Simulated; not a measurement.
# GdRh (CsCl type): zero-pressure volume and bulk modulus with PBEsol + D3(BJ)

An exercise on one series of results from a longer session: the logs are not shown, and one member is left open.

Computed with an electronic-structure code (DFT PBEsol + D3(BJ) with U = 6 eV on Gd 4f, scalar-relativistic, plane waves, PAW, unless a step's input says otherwise).

1 further run of the same task is left out (set aside as unsound or not needed).

### The system as given

It takes space group Pm-3m (No. 221, cubic). Conventional cell: a = 3.435 Å, b = 3.435 Å, c = 3.435 Å, α = 90.00°, β = 90.00°, γ = 90.00°. Around Gd (site symmetry m-3m) lie 8 Rh at 2.97 Å. Rh (site symmetry m-3m) has 8 Gd at 2.97 Å as nearest neighbours.

Structure file:

```
Gd Rh
1.0
     3.43500    0.00000    0.00000
     0.00000    3.43500    0.00000
     0.00000    0.00000    3.43500
Gd Rh
1 1
Direct
  0.00000 0.00000 0.00000
  0.50000 0.50000 0.50000
```

At PBE+U (U_eff = 6 eV on Gd 4f), an earlier run found 3.79 GPa for this cell of 20.265 Å³/atom (8×8×8 mesh), a metal on this mesh, moments in the atoms' spheres Gd 7.09 μB. The cell is compressed at this level.

The first run:

Contents of input.yaml:

```yaml
crystal:
  lattice:
    - [3.4350017551, 0.0, 0.0]
    - [0.0, 3.4350017551, 0.0]
    - [0.0, 0.0, 3.4350017551]
  atoms:
    - { symbol: Gd, position: [0.0, 0.0, 0.0], spin: 7.8 }
    - { symbol: Rh, position: [0.5, 0.5, 0.5] }
basis:
  ecutwfc: 420
  ecutrho_ratio: 4
kpoints:
  mp_grid: { grid: [8, 8, 8] }
hamiltonian:
  xc: pbesol
  dispersion: d3bj
  hubbard: { sites: [{ species: Gd, l: f, u_eff: 6.0 }] }
scf:
  occupations: { method: gaussian, width: 0.05 }
  lower_state_search: "off"
output:
  forces: true
  stress: true
  eigenvalues: true
  populations: true
  hubbard: { sites: [{ species: Gd, l: f }] }
magnetization:
  spin_polarized: true
checkpoint:
  read: start.run
  write: ck
  compress: false
  write_wavefunctions: false
  write_every: 100000
```

start.run holds the state of a PBE+U run on this cell.

Started as:

```console
$ dft run input.yaml --threads 4 --pin off --max-ram 6144MiB --backend cpu --events-out ev --progress --plain --runs-dir out
```

Steps of the session up to this table: At the given cell; Stepping to 19.371 Å³/atom; Stepping to 19.133 Å³/atom; Volume × 0.98 of the new zero; Volume × 1.02 of the new zero; Volume × 0.96 of the new zero; Volume × 1.04 of the new zero.

One table of the session follows, with a row left open; its other results are not shown here.

```
volume (Å³/atom)  energy (meV/atom)  pressure (GPa)
          18.368              13.26            5.74
          18.750                  ?               ?
          19.133               0.00            0.00
          19.516               3.03           -2.48
          19.898              11.68           -4.70
```

Estimate the missing values for volume (Å³/atom) = 18.750.

Worked estimate for «energy (meV/atom)». A straight line through the neighbours (18.368, 13.26) and (19.133, 0.00) gives 13.26 + (0.00 − 13.26) × (18.750 − 18.368) / (19.133 − 18.368) = 6.64; a parabola fitted to 3 rows on both sides gives 3.42.

As computed: energy (meV/atom): 3.23; pressure (GPa): 2.74. In «energy (meV/atom)» the line misses by +3.41 and the parabola by +0.19.

volume (Å³/atom), energy (meV/atom) and a bar:
```
    18.37       13.3 ##############################
    18.75        3.2 #######
    19.13        0.0 
    19.52        3.0 #######
    19.90       11.7 ##########################
```

Limits of these values: Warnings in the runs' records: filled band counts differ across k points.

Run times: 8 of the runs behind this (inputs of 2 atoms) took 2.1 to 3.5 s of wall time each (median 3.1 s), on 4 threads of Arm Neoverse V1. Of these: PBE+U single point, 2.1 s. The hosts were shared with other jobs. The program was a development build.
